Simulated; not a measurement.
# Structure optimisation: calcium, hcp

Computed with an electronic-structure code, DFT, PBE, plane waves (420 eV) with PAW, scalar-relativistic.

k-point mesh 9×9×5, Fermi-Dirac smearing 0.1 eV, no spin polarisation. Cell and atoms relax.

Starting structure:

```yaml
crystal:
  lattice:
    - [3.9515900202, 0.0, 0.0]
    - [-1.9757950101, 3.4221773429, 0.0]
    - [0.0, 0.0, 6.4529465031]
  atoms:
    - { symbol: Ca, position: [0.3333333333, 0.6666666667, 0.25] }
    - { symbol: Ca, position: [0.6666666667, 0.3333333333, 0.75] }
hamiltonian:
  xc: pbe
  pseudopotentials:
    kind: paw
    paw:
      Ca: "pseudopotentials/Ca.paw"
basis:
  ecutwfc: 420
  fft_grid_basis: typed
kpoints:
  mp_grid: { grid: [9, 9, 5], shift: [0, 0, 0] }
magnetization:
  spin_polarized: false
scf:
  occupations: { method: fermi_dirac, width: 0.1 }
relax:
  max_steps: 60
  f_tol: 0.01
  cell: {}
```

Question: The pressure at the start is -0.4 GPa. By how much does the volume change?

Answer: From 43.63 to 42.42 Å³ per atom, -2.8 %. The final cell has a = 3.906 Å, c = 6.421 Å (c/a = 1.644).

Question: How much energy does the relaxation gain?

Answer: 1.8 meV per atom.

Path of the relaxation (the plane waves are chosen anew near the end, which can shift the energy a little):

| step | E − E(final) (meV/atom) | V (Å³/atom) | P (GPa) | max force (eV/Å) |
| --- | --- | --- | --- | --- |
| 0 | 1.81 | 43.632 | -0.45 | 0.000 |
| 1 | 0.53 | 43.085 | -0.25 | 0.000 |
| 2 | -0.05 | 42.424 | 0.01 | 0.000 |
| 3 | 0.00 | 42.424 | 0.01 | 0.000 |

The PBE relaxation behind this (2 atoms in its input) took 11 s on one thread of Intel Xeon Platinum 8259CL (Skylake/Cascade Lake). The command was `dft run input.yaml --threads 1 --pin off --max-ram 3584MiB --backend cpu --events-out ev --progress --plain --runs-dir out`. The host was shared, and the program was a development build.
